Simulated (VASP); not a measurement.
# Si2HC2: single point with PBE+D3(BJ)

Si2HC2, a slab with vacuum:

```xyz
10
Lattice="6.1824 0.0000 0.0000 -3.0912 5.3541 0.0000 0.0000 0.0000 18.0000" Properties=species:S:1:pos:R:3 pbc="T T T"
C     0.0000    1.7847    4.0000
C    -1.5456    4.4618    4.0000
C     3.0912    1.7847    4.0000
C     1.5456    4.4618    4.0000
Si    1.5456    0.8924    4.0000
Si    0.0000    3.5694    4.0000
Si    4.6368    0.8924    4.0000
Si    3.0912    3.5694    4.0000
H     0.9551    2.6771    6.0500
H     2.1361    2.6771    6.0500
```

The cell was built by a generator and needn't be a form met in nature.

```json
{"Program": "VASP 6.6.1", "Task": "single point", "Functional": "PBE", "Dispersion": "D3(BJ)", "Potentials or basis": "VASP PAW PBE potentials, release 64 (C, Si, H)", "Cutoff": "520 eV", "k mesh": "6 × 6 × 1", "Occupations": "gaussian, width 0.05 eV", "Spin": "no spin polarisation"}
```

```
Largest force              : 4.033 eV/Å
Band gap on the k mesh     : 2.28 eV, direct
Dispersion energy per atom : -0.116 eV
```

Forces in eV/Å, atoms in the order of the input:
```
C   -0.036 -0.011 -0.124
C    0.000  0.014  0.029
C    0.036 -0.011 -0.124
C    0.000  0.263 -0.344
Si   0.000 -0.099 -0.051
Si   0.107  0.135  0.037
Si   0.000 -0.272 -0.083
Si  -0.107  0.135  0.037
H    4.020 -0.077  0.311
H   -4.020 -0.077  0.311
```

Levels at points of the mesh, in eV from the valence-band top:
```tsv
k point	band 15	band 16	band 17	band 18	band 19	band 20
(0.00, 0.00, 0.00)	-0.95	-0.64	-0.54	2.33	2.58	2.78
(0.50, 0.00, 0.00)	-1.70	-0.90	-0.49	2.72	3.45	3.88
(0.00, 0.50, 0.00)	-1.62	-1.13	-0.51	3.08	3.48	4.17
```

Wall time 11 min on 1 thread of Intel(R) Xeon(R) Platinum 8259CL CPU @ 2.50GHz (Skylake/Cascade Lake), on a shared host, peak memory 0.79 GiB.
